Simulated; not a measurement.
These are results of DFT PBE, scalar-relativistic, plane waves, PAW, and for the lanthanide a 4f-in-core norm-conserving potential, not measurements. All cells share a 690 eV cutoff and Γ-centred k meshes spaced at most about 0.3 Å⁻¹ (about 0.25 or finer for metals, 2π included). No spin polarisation in the final relaxations.

Temperature and zero-point effects are left out.

Two relaxed structures of Tb2Cl3:

A.

```
Tb Cl
1.0
     4.46142    2.57580    4.30896
    -4.46142    2.57580    4.30896
     0.00000   -5.15161    4.30896
Tb Cl
2 3
Direct
  0.87201 0.87201 0.87201
  0.12799 0.12799 0.12799
  0.00000 0.50000 0.00000
  0.00000 0.00000 0.50000
  0.50000 0.00000 0.00000
```

B.

```
Tb Cl
1.0
    -1.94353    1.94353    7.76512
     1.94353   -1.94353    7.76512
     1.94353    1.94353   -7.76512
Tb Cl
2 3
Direct
  0.32601 0.32601 0.00000
  0.67399 0.67399 0.00000
  0.86168 0.86168 0.00000
  0.13832 0.13832 0.00000
  0.50000 0.50000 0.00000
```

Question: Which is lower in energy, and by how much?

Answer: B is lower, by 0.33 eV/atom. A has space group R-3m (No. 166), 59.4 Å³/atom and no gap on its mesh; B has space group I4/mmm (No. 139), 23.5 Å³/atom and no gap. Counting Cl atoms around Tb (those within 1.25 times the shortest such distance or 1.15 times the sum of covalent radii, 1.27 where that leaves under three), A has Tb 3 and B has Tb 6. The denser one is the lower, and pressure would at first widen the difference. In A, Tb is surrounded by 3 Cl at 2.62 Å and 1 Tb at 3.31 Å; Cl has 2 Tb at 2.62 Å. In B, Tb is surrounded by 6 Cl at 2.70–2.91 Å; Cl on a site of symmetry 4mm is surrounded by 5 Tb at 2.80–2.91 Å; Cl on a site of symmetry 4/mmm is surrounded by 2 Tb at 2.70 Å. Both come from invented guesses.

In R-3m, I4/mmm an odd number of valence electrons (the lanthanide is held trivalent, its 4f shell in the core) allows no gap without spin; another valence of the lanthanide, a larger cell or a magnetic state could open one. A magnetic state wasn't ruled out in cells without spin, among them R-3m. Cells relaxed within their symmetry can be saddle points.

The lanthanide is trivalent by construction, without f bands, f moments or other valences.

Of two of the runs behind this (PBE cell relaxation; inputs of 5 atoms), the shorter took 6.5 min of wall time and the longer 11 min, on one thread of Intel Xeon at 2.7 GHz. Launch command: `dft run input.yaml --threads 1 --pin off --max-ram 2560MiB --backend cpu --events-out ev --progress --plain --runs-dir out`. The hosts were shared, so the times are rough. The program was a development build.
